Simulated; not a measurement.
The elements of this relaxed trial crystal are hidden behind letters.

```
lattice vectors (Å)
  -1.5853    1.5853    6.7141
   1.5853   -1.5853    6.7141
   1.5853    1.5853   -6.7141
fractional positions
X 0.5000 0.5000 0.0000
Z 0.8312 0.8312 0.0000
Z 0.1688 0.1688 0.0000
Q 0.4120 0.9120 0.5000
Q 0.0880 0.5880 0.5000
Q 0.7500 0.2500 0.5000
```

Theory: DFT PBE, scalar-relativistic, plane waves, PAW. Settings of the last relaxation (6-atom cell): 420 eV, 16×16×16 k points, Gaussian smearing of 0.10 eV, no spin polarisation.

* Space group: I-4m2 (No. 119)
* Conventional cell: a = 3.171 Å, c = 13.428 Å
* Volume per atom: 11.25 Å³
* Density: 3.54 g/cm³
* Formation energy: −1.22 eV/atom
* Gap on the 16×16×16 mesh of the 6-atom cell: 0 eV (a metal)

Energies are uncorrected and count from the elements' standard states at the same level.

Task: X is a d-block element of period 4, Z is a p-block element of period 3 and Q is a p-block element of period 2. Which elements are they?

Result: X = Ti, Z = Al, Q = N, so the formula is TiAl2N3. Density times volume gives a mean mass of 3.54 × 11.25/1.6605 = 24.0 u per atom, and this set has 24.0 u. Ti is surrounded by 4 N at 1.98 Å; Al is surrounded by 4 N at 1.92 Å; around N on a site of symmetry 2mm lie 2 Al at 1.92 Å and 2 Ti at 1.98 Å; 1 more site not described. Other sets within the hints have nearly the same mass, so mass alone doesn't settle it; this one was computed.

A later test with randomly moved atoms came back to the same energy, though modes that don't fit the test's cell weren't probed.

Wall times with 6 atoms in the input, where recorded: PBE single point, 11 s; PBE cell relaxation (2 runs), 52 to 61 s each. They ran on 4 threads of Intel Xeon Platinum 8259CL (Skylake/Cascade Lake). Launch command: `dft run input.yaml --threads 4 --pin off --max-ram 8192MiB --backend cpu --events-out ev --progress --plain --runs-dir out`. This isn't a like-for-like benchmark. The hosts were shared with other jobs. The program was a development build.
